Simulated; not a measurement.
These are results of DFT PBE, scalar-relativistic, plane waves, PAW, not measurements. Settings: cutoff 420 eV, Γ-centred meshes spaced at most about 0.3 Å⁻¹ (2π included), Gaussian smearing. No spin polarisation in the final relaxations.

These are static total energies at zero pressure.

Two relaxed structures of BeS:

A.

```xyz
6
Lattice="3.2805 0.0000 0.0000 0.0000 3.4975 0.0000 0.0000 0.0000 8.0454" Properties=species:S:1:pos:R:3 pbc="T T T"
Be    1.6403    1.7487    1.3242
Be    1.6403    1.7487    6.7212
Be    0.0000    0.0000    4.0227
S     1.6403    0.0000    2.5372
S     0.0000    1.7487    0.0000
S     1.6403    0.0000    5.5082
```

B.

```xyz
12
Lattice="3.5070 0.0000 0.0000 0.0000 7.7678 0.0000 0.0000 0.0000 6.3070" Properties=species:S:1:pos:R:3 pbc="T T T"
Be    2.9175    6.4747    0.0000
Be    0.5896    6.4747    3.1535
Be    0.5896    1.2931    0.0000
Be    2.9175    1.2931    3.1535
Be    1.7535    3.8839    4.7302
Be    1.7535    3.8839    1.5767
S     1.1405    5.2348    0.0000
S     2.3665    5.2348    3.1535
S     0.0000    0.0000    1.5767
S     0.0000    0.0000    4.7302
S     2.3665    2.5329    0.0000
S     1.1405    2.5329    3.1535
```

Problem. Which would you expect to be lower, and how large is the difference?

Solution. B is lower, by 106 meV/atom. A has space group Pmmm (No. 47), 15.4 Å³/atom and a gap of 0.40 eV on its mesh; B has space group Pccm (No. 49), 14.3 Å³/atom and a gap of 2.53 eV. The denser one is the lower, and pressure would at first widen the difference. In A, around Be on a site of symmetry mm2 lie 4 S at 2.11–2.13 Å; Be on a site of symmetry mmm has 4 S at 2.21 Å; S on a site of symmetry mm2 is surrounded by 4 Be at 2.13–2.21 Å; 1 more site not described. In B, Be on a site of symmetry m has 4 S at 2.12–2.17 Å; around Be on a site of symmetry 222 lie 4 S at 2.16 Å; S on a site of symmetry m is surrounded by 4 Be at 2.13–2.17 Å; 1 more site not described. Both come from invented guesses. The part of the Crystallography Open Database at hand lists BeS in space group No. 216, which no cell shown has.

Kohn–Sham gaps at this level usually fall short of measured ones. Cells relaxed within their symmetry can be saddle points. The Pccm cell of BeS came from shaking the Pmmm one.

The preference for B comes mainly from the shape of the coordination, not from the number of bonds. In A, the coordinates place one Be and one S at the centres of planar four-neighbour arrangements. In B, these units are twisted into flattened tetrahedra, and the Be–S distance at the formerly planar Be shrinks from 2.21 to 2.16 Å. Beryllium has only its 2s and 2p valence shell, which favours tetrahedral bonding. A planar site leaves an empty p orbital on Be and a filled, largely nonbonding one on S, both perpendicular to the plane. The twist lets these orbitals take part in bonding, which probably explains both the energy gain and the widening of the gap from 0.40 to 2.53 eV.

This suggests that A is unstable towards the twist rather than a competing polymorph. B still has strongly distorted tetrahedra, so the known zinc-blende form, with its regular ones, should lie lower still; the energy difference between A and B does not measure how far either lies above it.

Time and hardware: of two of the runs behind this (PBE cell relaxation; inputs of 6 to 12 atoms), the shorter needed 44 s of wall time and the longer 48 s, on one thread of Arm Neoverse V2. Launch command: `dft run input.yaml --threads 1 --pin off --max-ram 2560MiB --backend cpu --events-out ev --progress --plain --runs-dir out`. The hosts were shared, so the times are rough. The program was a development build.
